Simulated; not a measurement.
H started in the widest void in α-quartz SiO2, 73 atoms, charge 0

All numbers come from an electronic-structure code (PAW, plane waves, no spin–orbit coupling) at the single k point (¼, ¼, ¼) without its symmetry partners. The atoms were relaxed with PBEsol in a fixed cell; other functionals are single points on those atoms unless said otherwise. The valence top and gap of the host come from its small cell on a dense mesh, with the band extrema sought between the mesh points, lined up by the mean potential, PBEsol gap 5.72 eV, HSE06 gap 7.67 eV.

Relaxed structure:

```
Si O H
1.0
     9.90164    0.00000    0.00000
    -4.95082    8.57507    0.00000
     0.00000    0.00000   10.88588
Si O H
24 48 1
Direct
  0.23410 0.00050 0.16618
  0.23543 0.99837 0.66745
  0.23449 0.49876 0.16762
  0.23547 0.50129 0.66651
  0.73523 0.99873 0.16428
  0.73400 0.00092 0.66899
  0.73403 0.50052 0.16780
  0.73736 0.49826 0.66608
  0.99863 0.23157 0.33284
  0.00060 0.23863 0.83339
  0.99865 0.73786 0.33331
  0.00033 0.73240 0.83383
  0.49864 0.23490 0.33383
  0.50045 0.23595 0.83291
  0.50012 0.73582 0.33070
  0.49889 0.73521 0.83603
  0.26538 0.26640 0.99897
  0.26175 0.26052 0.50060
  0.26381 0.76321 0.00245
  0.26527 0.76659 0.49781
  0.76501 0.26579 0.00057
  0.76382 0.26265 0.49935
  0.76466 0.76382 0.99913
  0.76368 0.76548 0.50021
  0.20656 0.13401 0.10529
  0.20354 0.12957 0.60780
  0.20438 0.63230 0.11006
  0.20836 0.63429 0.60406
  0.70651 0.13291 0.10644
  0.70380 0.13208 0.60708
  0.70539 0.63339 0.10696
  0.71125 0.63276 0.60578
  0.36506 0.07340 0.27360
  0.36652 0.07303 0.77464
  0.36586 0.57136 0.27486
  0.36381 0.57348 0.77639
  0.86522 0.07006 0.27250
  0.86727 0.07609 0.77432
  0.86483 0.57469 0.27522
  0.86723 0.56996 0.77432
  0.42526 0.29193 0.44175
  0.42774 0.29585 0.93918
  0.42666 0.79851 0.43430
  0.42680 0.79163 0.94502
  0.92524 0.28938 0.43995
  0.92787 0.29606 0.94143
  0.92711 0.79822 0.43991
  0.92644 0.79127 0.93981
  0.13156 0.20215 0.39257
  0.13441 0.20948 0.89166
  0.13192 0.70870 0.39252
  0.13350 0.70409 0.89439
  0.63228 0.20581 0.39251
  0.63397 0.20794 0.89320
  0.63515 0.70917 0.39041
  0.63279 0.70482 0.89225
  0.07271 0.36385 0.22650
  0.07198 0.37033 0.72659
  0.07114 0.86790 0.22517
  0.07396 0.86322 0.72646
  0.57174 0.36734 0.22746
  0.57375 0.36580 0.72457
  0.57207 0.86381 0.22134
  0.57259 0.87127 0.73237
  0.29407 0.42804 0.05964
  0.28815 0.42117 0.56101
  0.29240 0.92606 0.06024
  0.29589 0.92807 0.55982
  0.79309 0.42697 0.06164
  0.79591 0.42589 0.55883
  0.79516 0.92754 0.05684
  0.79092 0.92561 0.56266
  0.49951 0.67335 0.58330
```

Chemical potentials μ are those of reference phases of the elements at zero temperature by the same functional (the usual solids, diamond for C, grey Sn, and the molecules H2, N2, O2, F2, Cl2, Br2 and S8).

```tsv
functional	E(defect) − E(host) − Σ nμ + q·E_VBM (eV)	monopole (eV)	alignment (eV)	formation energy at E_F = VBM (eV)	moment (μB)	wall time, shared host
PBEsol	2.57	0.00	0.00	2.57	1.0	79 s on 7 threads of Neoverse-V2 (relaxation)
HSE06	2.74	0.00	0.00	2.74	1.0	11 min on 7 threads of Neoverse-V2
```

HSE06 one-electron levels near the gap (the ten most localised at most), from the host's valence top:

| level (eV) | spin | filling | atoms sharing it | element of the atom with most weight |
| --- | --- | --- | --- | --- |
| -0.24 | up | 1.00 | 38.2 | spread |
| -0.23 | down | 1.00 | 38.8 | spread |
| -0.16 | up | 1.00 | 40.3 | spread |
| -0.15 | down | 1.00 | 40.6 | spread |
| -0.10 | up | 1.00 | 41.1 | spread |
| -0.09 | up | 1.00 | 42.0 | spread |
| -0.06 | up | 1.00 | 39.0 | spread |
| -0.04 | down | 1.00 | 41.3 | spread |
| 1.59 | up | 1.00 | 2.5 | H |
| 6.93 | down | 0.00 | 2.5 | H |

All elements are taken at their own reference at once; growth conditions shift these energies, within the limits that competing phases set.

One k point and a cell of this size can leave errors of several tenths of an eV in such numbers.
